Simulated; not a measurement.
These are results of DFT PBE, scalar-relativistic, plane waves, PAW, not measurements. The screen uses 420 eV, coarse Γ-centred meshes (up to 0.6 Å⁻¹ on the start cell), Gaussian smearing of 0.2 eV, tolerances of 0.08 eV/Å and 0.8 GPa and 16 steps at most, with the symmetry of each start kept. No spin polarisation. Energies are free energies per atom, good to about 0.1 eV/atom between metallic cells, end volumes are rough, and groups of ends are read at 0.1 Å.

Two unrelaxed guesses for Ti3Te3Mo2:

A.

```
CELL_PARAMETERS angstrom
5.92449 0.00000 0.00000
0.00000 5.92449 0.00000
0.00000 0.00000 5.92449
ATOMIC_POSITIONS crystal
Ti 0.00000 0.50000 0.50000
Ti 0.50000 0.00000 0.50000
Ti 0.50000 0.50000 0.00000
Te 0.50000 0.00000 0.00000
Te 0.00000 0.50000 0.00000
Te 0.00000 0.00000 0.50000
Mo 0.00000 0.00000 0.00000
Mo 0.50000 0.50000 0.50000
```

B.

```
CELL_PARAMETERS angstrom
3.50000 0.00000 0.00000
0.00000 3.50000 0.00000
0.00000 0.00000 14.17000
ATOMIC_POSITIONS crystal
Ti 0.00000 0.00000 0.50000
Ti 0.00000 0.00000 0.00000
Ti 0.00000 0.00000 0.25000
Te 0.50000 0.50000 0.62500
Te 0.50000 0.50000 0.12500
Te 0.50000 0.50000 0.37500
Mo 0.00000 0.00000 0.76000
Mo 0.50000 0.50000 0.87500
```

Question: Compare their energies before and after the relaxation.

Answer: As given, B is lower by 0.57 eV/atom. Relaxed, B is lower by 0.56 eV/atom, so the order holds. A goes from Pm-3m at 26.0 Å³/atom to Pm-3m at 21.2 Å³/atom and gains 0.24 eV/atom. B goes from P4mm at 21.7 Å³/atom to P4mm at 18.9 Å³/atom and gains 0.23 eV/atom. The closest pair in A goes from Te–Mo, Ti–Mo and Ti–Te at 2.96 Å to Te–Mo, Ti–Mo and Ti–Te at 2.77 Å. The closest pair in B goes from Mo–Mo at 2.96 Å to Ti–Mo at 2.62 Å. At the end: counting Te atoms around Mo and Ti (those within 1.25 times the shortest such distance or 1.15 times the sum of covalent radii, 1.27 where that leaves under three; the shortest distance is added where it exceeds 1.18 times the sum of covalent radii; a slash parts the counts of unlike sites), A has Ti 4, Mo 6/12 from 3.9 Å and B has Ti 4/8, Mo 2/4.

These runs have no spin–orbit coupling, which can matter for Te.

Time and hardware: of two of the runs behind this (PBE cell relaxation; inputs of 8 atoms), the shorter took 25 s of wall time and the longer 1.9 min, on one thread of Intel Xeon Platinum 8259CL (Skylake/Cascade Lake). Launch command: `dft run input.yaml --threads 1 --pin off --max-ram 2560MiB --backend cpu --events-out ev --progress --plain --runs-dir out`. The hosts were shared, so the times are rough. The program was a development build.
